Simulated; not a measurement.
A generator proposed this cell of Al3InSb4.

```xyz
8
Lattice="4.0745 0.0000 0.0000 -2.0373 3.5287 0.0000 0.0000 0.0000 13.4062" Properties=species:S:1:pos:R:3 pbc="T T T"
Al    2.0373    1.1762    3.3541
Al    2.0373    1.1762   10.0572
Al    0.0000    2.3524    6.7056
In    0.0000    2.3524    0.0025
Sb    2.0373    1.1762    5.8633
Sb    2.0373    1.1762   12.5664
Sb    0.0000    2.3524    2.5118
Sb    0.0000    2.3524    9.2149
```

The calculation used DFT PBE, scalar-relativistic, plane waves, PAW. Settings: cutoff 420 eV, Γ-centred mesh 6×6×2 on the computed 8-atom cell, Gaussian smearing of 0.10 eV; no spin polarisation.

Formation energies are uncorrected and refer to the elements' standard structures at the same level.

**Question.** What does a single point on this coarse mesh give?

**Answer.** The pressure is 23.7 GPa (the mean over three directions, positive in compression), the largest force is 2.10 eV/Å, and the energy is +0.33 eV/atom against the elements. The shortest distance is 2.50 Å.

**Question.** How much does it gain on relaxing, and where does it end?

**Answer.** Relaxing gains about 0.47 eV/atom in 11 ionic steps and ends at −0.140 eV/atom on the finer mesh. The symmetry stays P3m1 (No. 156). The volume per atom grows by 31.2 %, from 24.1 to 31.6 Å³. The shortest distance goes from 2.50 Å (Al–Sb and In–Sb) to 2.69 Å (Al–Sb). Conventional cell: a = 4.457 Å, c = 14.704 Å. Around Al on its first site lie 4 Sb at 2.71–2.72 Å; In is surrounded by 4 Sb at 2.80–2.86 Å; around Sb on its first site lie 4 Al at 2.71–2.72 Å; 5 more sites not described.

The last run used a 12×12×4 mesh (in the run's order of axes) for its 8-atom cell and Gaussian smearing of 0.02 eV. These runs have no spin–orbit coupling, which can matter for Sb. The relaxation can't lower the symmetry of the start. A structure relaxed within its symmetry needn't be a true minimum. Another cell of Al3InSb4 relaxed alike, in I-42m, lies 18 meV/atom lower, so this cell isn't the stable form at this level.

Wall times with 8 atoms in the input, where recorded: PBE single point, 4.2 s; PBE cell relaxation (3 runs), 35 s to 2.2 min each. They ran on one thread of AMD EPYC 9R45 (Zen 5). Launch command: `dft run input.yaml --threads 1 --pin off --max-ram 2560MiB --backend cpu --events-out ev --progress --plain --runs-dir out`. The times give a sense of scale, and aren't a controlled comparison. The hosts were shared with other jobs. The program was a development build.
